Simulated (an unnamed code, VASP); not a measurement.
Two plane-wave programs on B

POSCAR

```
B
1.0
    0.0000000000      1.9889570000      1.9889570000
    1.9889570000      0.0000000000      1.9889570000
    1.9889570000      1.9889570000      0.0000000000
B
4
Direct
    0.0000000000      0.0000000000      0.0000000000
    0.5000000000      0.0000000000      0.0000000000
    0.0000000000      0.0000000000      0.5000000000
    0.0000000000      0.5000000000      0.0000000000
```

Contents of INCAR.step1:

```
SYSTEM = B
PREC = Accurate
ENCUT = 600
ISMEAR = -1
SIGMA = 0.1
LREAL = .False.
LASPH = .True.
NELM = 60
GGA = PE
ALGO = Normal
EDIFF = 1E-4
LWAVE = .True.
LCHARG = .False.
```

Contents of INCAR.step2:

```
SYSTEM = B
PREC = Accurate
ENCUT = 600
EDIFF = 1E-6
ISMEAR = -1
SIGMA = 0.1
LREAL = .False.
LASPH = .True.
NELM = 60
ALGO = Normal
ISIF = 3
LWAVE = .False.
LCHARG = .False.
METAGGA = R2SCAN
LMIXTAU = .True.
IBRION = 2
NSW = 60
EDIFFG = -0.01
ISTART = 1
```

File KPOINTS:

```
regular mesh
0
Gamma
  8 8 8
  0 0 0
```

Input for the unnamed code:

```yaml
crystal:
  lattice:
    - [0.0, 1.988957, 1.988957]
    - [1.988957, 0.0, 1.988957]
    - [1.988957, 1.988957, 0.0]
  atoms:
    - { symbol: B, position: [0.0, 0.0, 0.0] }
    - { symbol: B, position: [0.5, 0.0, 0.0] }
    - { symbol: B, position: [0.0, 0.0, 0.5] }
    - { symbol: B, position: [0.0, 0.5, 0.0] }
  symmetry: { tolerance: 0.0003 }
kpoints:
  mp_grid: { grid: [8, 8, 8], shift: [0, 0, 0] }
magnetization:
  spin_polarized: false
scf:
  occupations: { method: fermi_dirac }
hamiltonian:
  pseudopotentials: { kind: paw }
  xc: r2scan
basis:
  ecutwfc: 500
output:
  forces: true
  stress: true
  eigenvalues: true
relax:
  max_steps: 40
  cell: {}
```

The cell was built by a generator and needn't be a form met in nature.

Alike in both runs: task relaxation of cell and atoms; functional r2SCAN; k mesh 8 × 8 × 8; no spin polarisation.

```csv
,VASP,unnamed code
version,VASP 6.6.1,unnamed code
potentials or method,"VASP PAW PBE potentials, release 64 (B)",PAW plane waves
plane-wave cutoff (eV),600,500
occupations,"fermi-dirac, width 0.1 eV",fermi-dirac
valence electrons in the cell,12,12
```

VASP gave:

| Property | Result |
| --- | --- |
| gap on the k mesh at the Fermi level, each at its own relaxed structure (eV) | none |
| relaxed volume (Å³/atom) | 7.73 |
| relaxed cell length with the largest relative difference (Å) | 3.523 |
| energy change over the relaxation (meV/atom) | -3189 |

Task: What did the unnamed code give for the same quantities?

Result: gap on the k mesh at the Fermi level, each at its own relaxed structure (eV): none; relaxed volume (Å³/atom): 7.74; relaxed cell length with the largest relative difference (Å): 3.524; energy change over the relaxation (meV/atom): -3178.

A gap of «none» marks a metal or a gap that the smearing closes.

Caveats: the volume moved by over 15 % (VASP); the PAW data sets were made with another functional, which shifts forces and pressure a little (VASP).

Time and hardware:

- unnamed code: 15 s of wall time on 1 thread of an Intel Xeon Platinum 8259CL (Skylake/Cascade Lake), started by `dft run input.yaml --threads 1 --pin off --max-ram 2560MiB --backend cpu --events-out ev --progress --plain --runs-dir out`.

Each run was timed once on a host shared with other jobs, which can slow it. The unnamed code's time covers its whole relaxation, of 11 steps. The unnamed code was a development build. These times show the scale of the cost.
